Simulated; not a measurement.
MgCd3Te4: competing structures

Theory: DFT PBE, scalar-relativistic, plane waves, PAW. Settings: cutoff 420 eV, Γ-centred meshes spaced at most about 0.3 Å⁻¹, and about 0.25 Å⁻¹ or finer for metals (2π included), Gaussian smearing. No spin polarisation.

Formation energies are uncorrected and refer to the elements' standard structures at the same level.

Temperature and zero-point effects are left out. Only the structures computed here compete, so a lower one can exist. These runs have no spin–orbit coupling, which can matter for Te. Kohn–Sham gaps at this level usually fall short of measured ones. The missing spin–orbit coupling can work the other way here. The reference form of Te is held partly by dispersion forces, which this level lacks.

Invented guesses were relaxed alike, and ends that match in structure were merged. ΔE counts from the first row. Coordination counts Te atoms around Cd and Mg (those within 1.25 times the shortest such distance or 1.15 times the sum of covalent radii, 1.27 where that leaves under three). The ends were matched against large subsets of the Crystallography Open Database and the Materials Project, so a missing match doesn't prove that a structure is unreported.

```csv
#,reached from,type and space group,atoms,Å³/atom,coordination,ΔE (meV/atom),gap on mesh (eV),in databases,checks
1,Mg and Cd ordered on zinc blende sites,I-42m (No. 121),8,35.8,"Mg 4, Cd 4",0,1.02,no match,-
2,Mg and Cd ordered on zinc blende sites,P-4m2 (No. 115),8,35.8,"Mg 4, Cd 4",0,0.96,no match,-
3,Mg and Cd ordered on zinc blende sites,P-43m (No. 215),8,35.8,"Mg 4, Cd 4",0,1.00,no match,no imaginary mode at Γ (other wave vectors untested)
4,Mg and Cd ordered on wurtzite sites,P3m1 (No. 156),8,35.8,"Mg 4, Cd 4",3,0.90,no match,-
5,Mg and Cd ordered on nickel arsenide sites,P-3m1 (No. 164),8,28.5,"Mg 6, Cd 6",169,0.00,no match,-
```

The first two are tied within the noise. The first: Space group I-42m (No. 121), tetragonal, a = 6.591 Å, c = 13.181 Å. Around Mg lie 4 Te at 2.82 Å; Cd on a site of symmetry -4 is surrounded by 4 Te at 2.86 Å; around Cd on a site of symmetry -42m lie 4 Te at 2.87 Å; Te is surrounded by 1 Mg at 2.82 Å and 3 Cd at 2.86–2.87 Å. Its energy over the elements is −0.567 eV/atom. Whether it is stable depends on the other phases of the system, which aren't compared here. An observed structure of this formula, if there is one, may be missing.

```
CELL_PARAMETERS angstrom
-3.29532 3.29532 6.59047
3.29532 -3.29532 6.59047
3.29532 3.29532 -6.59047
ATOMIC_POSITIONS crystal
Mg 0.00000 0.00000 0.00000
Cd 0.75000 0.25000 0.50000
Cd 0.50000 0.50000 0.00000
Cd 0.25000 0.75000 0.50000
Te 0.87660 0.37064 0.00000
Te 0.62936 0.62936 0.50596
Te 0.37064 0.87660 0.00000
Te 0.12340 0.12340 0.49404
```

The second: Space group P-4m2 (No. 115), tetragonal, a = 4.670 Å, c = 13.134 Å. Mg is surrounded by 4 Te at 2.82 Å; Cd on a site of symmetry -4m2 is surrounded by 4 Te at 2.86 Å; Cd on a site of symmetry 2mm has 4 Te at 2.86–2.87 Å; Te on its first site is surrounded by 2 Mg at 2.82 Å and 2 Cd at 2.87 Å; 1 more site not described. Counting Te atoms around Cd and Mg, the first and the second both have Mg 4, Cd 4. Shaken at random and relaxed again, row 1 came back. Shaken at random and relaxed again, row 2 came back. Shaken at random and relaxed again, row 3 came back. Cells without such a test can be saddle points.

```cif
data_structure
_symmetry_space_group_name_H-M 'P-4m2'
_symmetry_Int_Tables_number 115
_cell_length_a 4.6696
_cell_length_b 4.6696
_cell_length_c 13.1342
_cell_angle_alpha 90.000
_cell_angle_beta 90.000
_cell_angle_gamma 90.000
_cell_volume 286.39
loop_
_atom_site_label
_atom_site_type_symbol
_atom_site_symmetry_multiplicity
_atom_site_Wyckoff_symbol
_atom_site_fract_x
_atom_site_fract_y
_atom_site_fract_z
_atom_site_occupancy
Mg1 Mg 1 d 0.00000 0.00000 0.50000 1
Cd1 Cd 1 a 0.00000 0.00000 0.00000 1
Cd2 Cd 2 f 0.50000 0.50000 0.25249 1
Te1 Te 2 g 0.50000 0.00000 0.37928 1
Te2 Te 2 g 0.50000 0.00000 0.87378 1
```
